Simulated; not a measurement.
## Cd3TeS2, before and after

Recipe of this trial structure of Cd3TeS2: random cell by space group and Wyckoff sites (P6/mmm, No. 191). The dimensions are guesses.

POSCAR.start

```
Cd Te S
1.0
     5.89704    0.00000    0.00000
    -2.94852    5.10698    0.00000
     0.00000    0.00000    6.01449
Cd Te S
3 1 2
Cartesian
  2.9485 0.0000 0.0000
  -1.4743 2.5535 0.0000
  1.4743 2.5535 0.0000
  0.0000 0.0000 3.0072
  0.0000 3.4047 3.0072
  2.9485 1.7023 3.0072
```

Computed with DFT PBE, scalar-relativistic, plane waves, PAW. Cutoff 420 eV, Gaussian smearing, Γ-centred meshes. Cell and atoms relax first on a coarse mesh and then on a finer one. In between, the cell is made exact in the group found at 0.06 Å. In metals the finer mesh still leaves noise of several meV/atom or more. The steps can't lower the symmetry of their start. No spin polarisation.

POSCAR.end

```
Cd Te S
1.0
     7.01409    0.00000    0.00000
    -3.50705    6.07438    0.00000
     0.00000    0.00000    3.54836
Cd Te S
3 1 2
Direct
  0.50000 0.00000 0.00000
  0.00000 0.50000 0.00000
  0.50000 0.50000 0.00000
  0.00000 0.00000 0.50000
  0.33333 0.66667 0.50000
  0.66667 0.33333 0.50000
```

The symmetry stays P6/mmm (No. 191). The volume per atom shrinks by 16.5 %, from 30.2 to 25.2 Å³. The shortest distance goes from 2.95 Å (Cd–Cd) to 2.69 Å (Cd–S). The ratio c/a of the conventional cell changes by a factor of 0.50. The energy falls by about 0.69 eV/atom (the start's value is from the coarse mesh).

| Item | Value |
| --- | --- |
| Volume per atom | 25.20 Å³ |
| Density | 5.81 g/cm³ |
| Energy over the elements | −0.10 eV/atom |
| Gap on the 6×6×10 mesh of the 6-atom cell | 0 eV (a metal) |

The zero of energy is the elements' standard structures at the same level; no fitted shifts are applied.

The last run used Gaussian smearing of 0.10 eV. Spin–orbit coupling, which can matter for Te, is left out. The reference forms of S and Te are held partly by dispersion forces, which this level lacks. A structure relaxed within its symmetry needn't be a true minimum. In all, the 4 runs took 12 min on 1 thread of AMD EPYC (Zen 3) (shared host). Another cell of Cd3TeS2 relaxed alike, in P-3m1, lies 0.31 eV/atom lower, so this cell isn't the stable form at this level.
